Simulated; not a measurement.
Structure search for Hf₄N

All numbers below come from DFT PBE, scalar-relativistic, plane waves, PAW. All cells share a 420 eV cutoff and Γ-centred k meshes spaced at most about 0.3 Å⁻¹ (about 0.25 or finer for metals, 2π included). No spin polarisation.

The zero of energy is the elements' standard structures at the same level (N₂ as a molecule); no fitted shifts are applied.

Temperature and zero-point effects are left out. Larger cells and other orderings weren't all tried, so the list isn't exhaustive. These runs have no spin–orbit coupling, which can matter for Hf. A magnetic state wasn't ruled out in cells without spin, among them I4/mmm, Pm-3m at 18.4 Å³/atom, Im-3m, F-43m, Pm-3m at 26.5 Å³/atom.

Invented guesses were relaxed alike, and ends that match in structure were merged. ΔE counts from the first row. Coordination counts Hf atoms around N (those within 1.25 times the shortest such distance or 1.15 times the sum of covalent radii; a plus sign parts nearer from farther groups; the shortest distance is added where it is long for a bond). The ends were matched against large subsets of the Crystallography Open Database and the Materials Project, so a missing match doesn't prove that a structure is unreported.

```csv
#,reached from,type and space group,atoms,Å³/atom,coordination,ΔE (meV/atom),gap on mesh (eV),in databases
1,random cell,I4/mmm (No. 139),5,18.6,N 6,0,0.00,no match
2,random cell,Pm-3m (No. 221),5,18.4,N 6,25,0.00,no match
3,Hg4Pt type (Im-3m),Im-3m (No. 229),5,18.8,N 8,981,0.00,no match
4,random cell,F-43m (No. 216),5,37.9,N 4,2023,0.00,no match
5,Mn4N type (Pm-3m),Pm-3m (No. 221),5,26.5,N 12+8 from 3.6 Å,3035,0.00,no match
```

The lowest: Space group I4/mmm (No. 139), tetragonal, a = 4.493 Å, c = 9.199 Å. Hf on a site of symmetry mmm is surrounded by 2 N at 2.25 Å and 12 Hf at 3.16–3.27 Å; Hf on a site of symmetry 4mm is surrounded by 1 N at 2.22 Å and 12 Hf at 3.16–3.27 Å; around N lie 6 Hf at 2.22–2.25 Å. Its energy over the elements is −0.70 eV/atom. It lies below the elements, which doesn't yet make it stable against other compounds or structures. An observed structure of this formula, if there is one, may be missing.

```yaml
crystal:
  lattice:
    - [-2.24674, 2.24674, 4.59963]
    - [2.24674, -2.24674, 4.59963]
    - [2.24674, 2.24674, -4.59963]
  atoms:
    - { symbol: Hf, position: [0.00000, 0.50000, 0.50000] }
    - { symbol: Hf, position: [0.50000, 0.00000, 0.50000] }
    - { symbol: Hf, position: [0.24132, 0.24132, 0.00000] }
    - { symbol: Hf, position: [0.75869, 0.75869, 0.00000] }
    - { symbol: N, position: [0.00000, 0.00000, 0.00000] }
```

The second: Space group Pm-3m (No. 221), cubic, a = 4.512 Å. Hf on a site of symmetry 4/mmm is surrounded by 2 N at 2.26 Å and 12 Hf at 3.19 Å; Hf on a site of symmetry m-3m is surrounded by 12 Hf at 3.19 Å; N has 6 Hf at 2.26 Å. Counting Hf atoms around N, the first and the second both have N 6. Cells relaxed within their symmetry can be saddle points.

```xyz
5
Lattice="4.5123 0.0000 0.0000 0.0000 4.5123 0.0000 0.0000 0.0000 4.5123" Properties=species:S:1:pos:R:3 pbc="T T T"
Hf    2.2561    0.0000    0.0000
Hf    0.0000    2.2561    0.0000
Hf    0.0000    0.0000    2.2561
Hf    2.2561    2.2561    2.2561
N     0.0000    0.0000    0.0000
```

Some candidate types were left out of the draw beforehand, so a known form may be missing.
